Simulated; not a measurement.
## Notes on KTiS₂

```
S K Ti
1.0
     3.63579    0.00000    0.00000
    -1.81790    3.14869    0.00000
     0.00000   -2.09912    7.08801
S K Ti
2 1 1
Direct
  0.27600 0.55200 0.82800
  0.72400 0.44800 0.17200
  0.50000 0.00000 0.50000
  0.00000 0.00000 0.00000
```

The numbers come from plane-wave PAW DFT: PBE, spin-orbit coupling, 420 eV, 6×6×6 Γ-centred k points, fermi-dirac occupations (width 0.1 eV). Nothing was relaxed.

Magnetic state (reached from a saved solution, and it need not be the lowest): Ti4 along (-0.71, -0.30, 0.64).

Question: How large are the moments?

Answer: Ti4 0.67 μB of spin moment in Bader basins; net size 0.83 μB a cell.

Question: Is there a gap?

Answer: It is a metal, with about 2 states/eV a cell as the mean within 0.25 eV of the Fermi level, mostly Ti d (82 %).

Question: Which element gives electrons and which takes them?

Answer: Bader charges in e: K +0.76, Ti +1.63, S -1.20. In the mean Ti gives up most and S takes most.

Question: Where is the largest force?

Answer: The largest is on S1 (and as large on other atoms): 1.74 eV/Å, components (0.00, 0.00, -1.74). It makes 120° with the line to a nearest neighbour, Ti4 at 2.43 Å.

Question: Is the cell too large or too small?

Answer: The pressure is 6.3 GPa (compression positive), so with the atoms held at these fractions the cell would first expand; the forces are large, so a full relaxation may end otherwise. The principal stresses 5.7, 5.7, 7.6 GPa differ, so its shape would change too.

Origin: a known structure type with other elements, at an estimated volume, so it need not be a known compound. Caveats: the k mesh is coarse if the cell is a metal; atoms or cell far from equilibrium; the SCF threshold is loose for a stress.

Run time: the run behind this (4 atoms in its input) took 63 s of wall time on 2 threads (processor not recorded). The program was a development build.
